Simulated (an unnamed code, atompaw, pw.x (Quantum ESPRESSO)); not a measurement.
# Al (Z = 13): does the PAW (atompaw) potential hold in the solid?

- Element: Al
- Generator: atompaw 4.2.0.5
- Type: PAW
- Functional: PBEsol
- Relativity: scalar-relativistic
- Frozen core: [Ne]
- Valence charge: 3
- Reference configuration: 3s2 3p1
- Partial waves: 3s (bound): rc 2.40 bohr; 3s channel at 3.2 Ry: rc 1.70 bohr; 3p (bound): rc 2.40 bohr; 3p channel at 3.65 Ry: rc 2.40 bohr; 3d channel at 0.05 Ry: rc 2.20 bohr; 3d channel at 2.1 Ry: rc 2.20 bohr
- Local potential: vpsmatchnc scheme with l = 3 at 0 Ry, radius 1.65 bohr
- Core correction: smooth core density matched at 2.30 bohr
- Augmentation charge: sinc compensation charge, radius 2.35 bohr; PAW radius 2.40 bohr; waves and projectors: custom polynom2 7 10 vanderbiltortho

Atomic tests: cutoffs needed: 8 Ry and 12 Ry (the cutoffs (Ry, on a coarse ladder) from which the occupation-weighted sum of valence levels, in a spherical-Bessel basis at the reference potential, stays within 10 and 1 mRy of its value at 400 Ry); ghost test: no extra level below or beside the all-electron valence levels (s, p, d, f tested) (spherical-Bessel basis up to 400 Ry, 20 bohr box); lowest eigenvalue of the overlap operator: 0.78 (s channel).

Crystal test: bcc Al in pw.x 7.5, no spin, 14³ k-points, Fermi–Dirac smearing 0.01 Ry, cutoffs 40/400 Ry. The reference is all-electron LAPW (unnamed code) with the same functional, mesh and smearing; V0 and B0 come from Birch–Murnaghan fits to the pressures at five volumes. Errors are pseudo minus all-electron; Δ is the rms difference of the E(V) curves that follow from these fits, minima aligned, over ±6 % about the mean V0. Mesh and smearing are coarse, so the numbers serve the comparison and aren't converged zero-temperature values; the lattice is a test structure that the element need not adopt.

| V (Å³/atom) | P all-electron (GPa) | P pseudo (GPa) |
| --- | --- | --- |
| 15.746 | 4.37 | 4.34 |
| 16.161 | 2.13 | 2.09 |
| 16.575 | 0.16 | 0.12 |
| 16.989 | -1.55 | -1.60 |
| 17.404 | -3.06 | -3.11 |

All-electron: a0 = 3.215 Å (V0 = 16.61 Å³/atom), B0 = 72.6 GPa.

Pseudopotential: mean pressure error (GPa): -0.04; a0 (Å): 3.214; a0 error (%): -0.02; B0 error (%): +0.5; Δ (meV/atom): 0.2.

At the middle volume, how do free energy and pressure move when the wave cutoff is lowered (ecutrho held at 400 Ry)?

| cutoff (Ry) | shift of F (meV/atom) | shift of P (GPa) |
| --- | --- | --- |
| 18 | +4.1 | -0.01 |
| 24 | +1.1 | -0.03 |
| 32 | +0.2 | +0.00 |

Input at the middle volume:

```
&control
  calculation='scf', prefix='x', pseudo_dir='./', outdir='./tmp', tstress=.true., disk_io='none'
/
&system
  ibrav=0, nat=1, ntyp=1, ecutwfc=40, ecutrho=400, nbnd=8,
  occupations='smearing', smearing='fd', degauss=0.01
/
&electrons
  conv_thr=1e-09, mixing_beta=0.4, electron_maxstep=70
/
ATOMIC_SPECIES
Al 1.0 Al.UPF
CELL_PARAMETERS angstrom
  -1.60619344 1.60619344 1.60619344
  1.60619344 -1.60619344 1.60619344
  1.60619344 1.60619344 -1.60619344
ATOMIC_POSITIONS crystal
Al 0.0000 0.0000 0.0000
K_POINTS automatic
14 14 14 0 0 0
```

```bash
pw.x < Al.scf.in > Al.scf.out
```

Lines of the output:

```
Message from routine setup:
     using ibrav=0 with symmetry is DISCOURAGED, use correct ibrav instead
     lattice parameter (alat)  =       5.2572  a.u.
     unit-cell volume          =     111.8536 (a.u.)^3
     number of electrons       =         3.00
     number of Kohn-Sham states=            8
     kinetic-energy cutoff     =      40.0000  Ry
     charge density cutoff     =     400.0000  Ry
     scf convergence threshold =      1.0E-09
     Exchange-correlation= SLA PW PSX PSC
     number of k points=   104  Fermi-Dirac smearing, width (Ry)=  0.0100
     iteration #  1     ecut=    40.00 Ry     beta= 0.40
     total energy              =     -38.51006481 Ry
     estimated scf accuracy    <       0.00536388 Ry
     iteration #  2     ecut=    40.00 Ry     beta= 0.40
     total energy              =     -38.50977451 Ry
     estimated scf accuracy    <       0.00179437 Ry
     iteration #  3     ecut=    40.00 Ry     beta= 0.40
     total energy              =     -38.50983038 Ry
     estimated scf accuracy    <       0.00000198 Ry
     iteration #  4     ecut=    40.00 Ry     beta= 0.40
     total energy              =     -38.50983519 Ry
     estimated scf accuracy    <       0.00000055 Ry
     iteration #  5     ecut=    40.00 Ry     beta= 0.40
     total energy              =     -38.50983520 Ry
     estimated scf accuracy    <       0.00000003 Ry
     iteration #  6     ecut=    40.00 Ry     beta= 0.40
     total energy              =     -38.50983522 Ry
     estimated scf accuracy    <          8.2E-09 Ry
     iteration #  7     ecut=    40.00 Ry     beta= 0.40
     the Fermi energy is     7.7983 ev
!    total energy              =     -38.50983522 Ry
     estimated scf accuracy    <          4.5E-10 Ry
     smearing contrib. (-TS)   =      -0.00173643 Ry
     convergence has been achieved in   7 iterations
          total   stress  (Ry/bohr**3)                   (kbar)     P=        1.21
     Message from routine punch:
     Nothing written, as per user request (disk_io='none')
```

The run at the middle volume (104 k-points, 7 iterations) took about 8.3 s on one core of a shared host (Intel(R) Xeon(R) Platinum 8559C, 192 threads, 1488 GiB, load 75).
